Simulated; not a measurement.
The calculation used DFT PBE, scalar-relativistic, plane waves, PAW. Settings: cutoff 420 eV, Γ-centred meshes spaced at most about 0.3 Å⁻¹, and about 0.25 Å⁻¹ or finer for metals (2π included), Gaussian smearing. Cells run with spin keep no moment; the others have no spin polarisation.

Each guess is relaxed in cell and atoms at zero pressure, on a coarse mesh first where it starts far from rest and then on a converged one. The steps can't lower the symmetry of the start, but it can rise. Energies are static (0 K, no zero-point motion).

Two unrelaxed guesses for Sc₃B₂P:

Guess 1.

Space group P4/mmm (No. 123). a = 4.161 Å, b = 4.161 Å, c = 6.065 Å, α = 90.00°, β = 90.00°, γ = 90.00°
```tsv
atom	site	symmetry	x	y	z
Sc	1c	4/mmm	0.5000	0.5000	0.0000
Sc	2f	mmm.	0.0000	0.5000	0.0000
B	2h	4mm	0.5000	0.5000	0.3168
P	1a	4/mmm	0.0000	0.0000	0.0000
```

Guess 2.

Space group P6/mmm (No. 191). a = 5.570 Å, b = 5.570 Å, c = 3.269 Å, α = 90.00°, β = 90.00°, γ = 120.00°
| atom | site | symmetry | x | y | z |
| --- | --- | --- | --- | --- | --- |
| Sc | 3f | mmm | 0.0000 | 0.5000 | 0.0000 |
| B | 2d | -6m2 | 0.6667 | 0.3333 | 0.5000 |
| P | 1b | 6/mmm | 0.0000 | 0.0000 | 0.5000 |

Question: Where do they end, and which end is lower?

Answer: Guess 2 ends lower, by 0.87 eV/atom. Guess 1: P4/mmm at 17.5 Å³/atom → P4/mmm at 27.7 Å³/atom; Guess 2: P6/mmm at 14.6 Å³/atom → P6/mmm at 17.8 Å³/atom. Counting B or P atoms around Sc (for each partner element, those within 1.25 times its shortest distance or 1.15 times the sum of covalent radii, where it is the nearest in units of that sum or under 1.3; a plus sign parts groups by distance over the sum of covalent radii), the end of guess 1 has Sc 2 and the end of guess 2 has Sc 4+4. The end of guess 1 holds B–B pairs (shortest 1.57 Å); in the end of guess 2 the shortest B–B distance is 3.03 Å. End of guess 1. Conventional cell: a = 5.251 Å, c = 6.037 Å. Sc on a site of symmetry 4/mmm has 2 B at 2.23 Å and 4 Sc at 2.63 Å; B has 1 B at 1.57 Å and 1 Sc at 2.23 Å; P is surrounded by 4 Sc at 2.63 Å; 1 more site not described. End of guess 2. Conventional cell: a = 6.378 Å, c = 3.034 Å. Sc is surrounded by 4 B at 2.39 Å and 6 Sc at 3.03–3.19 Å; B is surrounded by 6 Sc at 2.39 Å; P has 2 P at 3.03 Å (long against covalent radii, as for large ions).

Ends held by symmetry can be saddle points. Neither end is the lowest form computed: that has space group R-3m (No. 166) and lies 257 meV/atom below the better end. Even the lowest of the cells shown lies +0.12 eV/atom against the elements. Some structure types and database cells were kept out of the candidates from the start, so a known form may be missing.
